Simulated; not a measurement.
MgTe (rocksalt) was put through the program (plane waves). Cell and atoms come from a relaxation with r2SCAN.

The cell:
```xyz
2
Lattice="0.0000 2.9754 2.9754 2.9754 0.0000 2.9754 2.9754 2.9754 0.0000" Properties=species:S:1:pos:R:3 pbc="T T T"
Mg    0.0000    0.0000    0.0000
Te    2.9754    2.9754    2.9754
```

Main lines of the log:
```
scf.n_extra_bands = 4 over 13 filled bands (N_el = 26.0): the run solves 17 bands
Crystal: 2 atoms, lattice volume = 52.683 Å³
Basis set: ecut = 420 eV, 965 PW (Γ)
Symmetry: 48 space group operations
Space group: Fm-3m (ITA 225)
k-points: 29 of 512
preconditioner: auto → none  [insulator: Δε(μ)=0.424 eV  σ=0.020 eV  ℏωp=14.5 eV]
SCF 1 converged in 6 iterations: F = -8905.393427 eV  dr2 = 2.21e-9
Free energy (F): -8905.393427 eV
Fermi energy:    7.887841 eV
--- Per-component energies (eV) ---
  E_band       = -601.372270
  E_kinetic    = 257.155097
  E_local      = -2791.899016
  E_nonlocal   = -214.421175
  E_hartree    = 1350.227835
  E_xc         = -153.755831
  E_vxc        = -142.260830
  E_paw        = -4955.998767
  E_vpaw       = -410.404059
  E_ewald      = -2396.701400
--- Forces (eV/Å), atoms counted from 1 ---
  atom   1  Mg      0.00000      0.00000      0.00000
  atom   2  Te      0.00000      0.00000      0.00000
--- Stress (GPa, compression-positive) ---
        0.582154       0.000000       0.000000
        0.000000       0.582154       0.000000
        0.000000       0.000000       0.582154
  P = ⅓ Tr σ = 0.5822 GPa (5.822 kbar)
--- Band table (eV; the first three rows and the last of 29) ---
  k-point 0: bands = […, -28.0507, -28.0507, -3.7562, 7.6524, 7.6524, 7.6524, 9.8333, 13.6859, 13.6859, 13.6859]
  k-point 1: bands = […, -28.0505, -28.0505, -3.6275, 6.4428, 7.5623, 7.5623, 10.7203, 13.5062, 13.8423, 13.8423]
  k-point 2: bands = […, -28.0499, -28.0499, -3.2771, 4.7111, 7.3703, 7.3703, 11.0977, 13.0468, 13.0468, 14.1372]
  k-point 28: bands = […, -28.0497, -28.0479, -2.2526, 4.4445, 4.4445, 4.9268, 10.9110, 12.9466, 14.0797, 14.0797]
```

Question: What input produced it? Give the YAML, leaving the band path aside.

Answer:
```yaml
crystal:
  # lattice and atoms as above
kpoints:
  mp_grid: { grid: [8, 8, 8] }
hamiltonian:
  xc: pbe
scf:
  occupations: { method: fermi_dirac, width: 0.02 }
  n_extra_bands: 4
output:
  forces: true
  stress: true
  eigenvalues: true
```
The compression on the r2SCAN cell fits PBE, which tends to larger cells. A single point prints forces and stress when the output block asks for them. Close relatives of this functional can't be ruled out from these lines alone. Keys that aren't typed take their defaults; thresholds and the kind of smearing can't be read off these lines.

Command: `dft run input.yaml --threads 2 --pin off --max-ram 2211MiB --backend cpu --events-out ev --progress --plain --runs-dir out`. Wall time 1.2 s on 2 threads of Arm Neoverse V2 (shared host), load about 0.2 per core; peak host memory 0.3 GiB.

Simulation only: spin-unpolarised, and no claim that this is the phase found in nature.

Spin-orbit coupling is left out, which matters wherever the heavy atoms make up the band edges.
